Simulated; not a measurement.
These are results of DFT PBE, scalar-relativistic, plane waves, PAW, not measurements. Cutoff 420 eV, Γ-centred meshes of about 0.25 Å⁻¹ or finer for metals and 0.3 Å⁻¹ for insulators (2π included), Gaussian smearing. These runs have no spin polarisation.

All energies are static (0 K, no zero-point motion).

Two forms of AlCu₃N₄ were relaxed alike.

A.

```yaml
crystal:
  lattice:
    - [2.94325, 0.00000, 0.00000]
    - [0.00000, 2.94325, 0.00000]
    - [0.00000, 0.00000, 8.24473]
  atoms:
    - { symbol: Al, position: [0.00000, 0.00000, 0.00000] }
    - { symbol: Cu, position: [0.50000, 0.50000, 0.74860] }
    - { symbol: Cu, position: [0.00000, 0.00000, 0.50000] }
    - { symbol: Cu, position: [0.50000, 0.50000, 0.25140] }
    - { symbol: N, position: [0.00000, 0.00000, 0.24791] }
    - { symbol: N, position: [0.50000, 0.50000, 0.00000] }
    - { symbol: N, position: [0.00000, 0.00000, 0.75209] }
    - { symbol: N, position: [0.50000, 0.50000, 0.50000] }
```

B.

```yaml
crystal:
  lattice:
    - [4.14535, 0.00000, 0.00000]
    - [0.00000, 4.14535, 0.00000]
    - [0.00000, 0.00000, 4.14535]
  atoms:
    - { symbol: Al, position: [0.50000, 0.50000, 0.50000] }
    - { symbol: Cu, position: [0.50000, 0.00000, 0.00000] }
    - { symbol: Cu, position: [0.00000, 0.50000, 0.00000] }
    - { symbol: Cu, position: [0.00000, 0.00000, 0.50000] }
    - { symbol: N, position: [0.50000, 0.50000, 0.00000] }
    - { symbol: N, position: [0.50000, 0.00000, 0.50000] }
    - { symbol: N, position: [0.00000, 0.50000, 0.50000] }
    - { symbol: N, position: [0.00000, 0.00000, 0.00000] }
```

Question: Which placement of the atoms is lower in energy, and by how much?

Answer: B is lower, by 40 meV/atom. The two share one framework of sites and differ in which element sits where. A has Al and Cu ordered on rock salt sites, space group P4/mmm (No. 123), 8.9 Å³/atom and no gap on its mesh; B has Al and Cu ordered on rock salt sites, space group Pm-3m (No. 221), 8.9 Å³/atom and no gap. Counting N atoms around Al and Cu (those within 1.25 times the shortest such distance or 1.15 times the sum of covalent radii), A and B both have Al 6, Cu 6. Even the lower one lies +0.47 eV/atom against the reference forms of the elements (uncorrected), so neither is stable at this level. In A, Al is surrounded by 6 N at 2.04–2.08 Å; Cu on a site of symmetry 4mm has 6 N at 2.05–2.08 Å; N on a site of symmetry 4mm is surrounded by 1 Al at 2.04 Å and 5 Cu at 2.08 Å; 3 more sites not described. In B, Al is surrounded by 6 N at 2.07 Å; Cu has 6 N at 2.07 Å; N on a site of symmetry 4/mmm has 2 Al at 2.07 Å and 4 Cu at 2.07 Å; 1 more site not described. Both come from trial cells of a structure search.

Trial moments fell under 0.15 μB along the way in P4/mmm and Pm-3m; another start might hold them. With atoms moved at random, B came back. A had no clear such test and can be a saddle point.

Wall-clock times, where recorded: PBE cell relaxation (4 runs, 8 atoms), 4.3 to 5.5 min each on one thread; PBE phonon run, 11 min on 3 threads. They ran on AMD EPYC (Zen 3). Launch command of the longest: `dft run input.yaml --threads 3 --pin off --max-ram 7680MiB --backend cpu --events-out ev --progress --plain --runs-dir out`. This isn't a like-for-like benchmark. The hosts were shared, and the program was a development build.
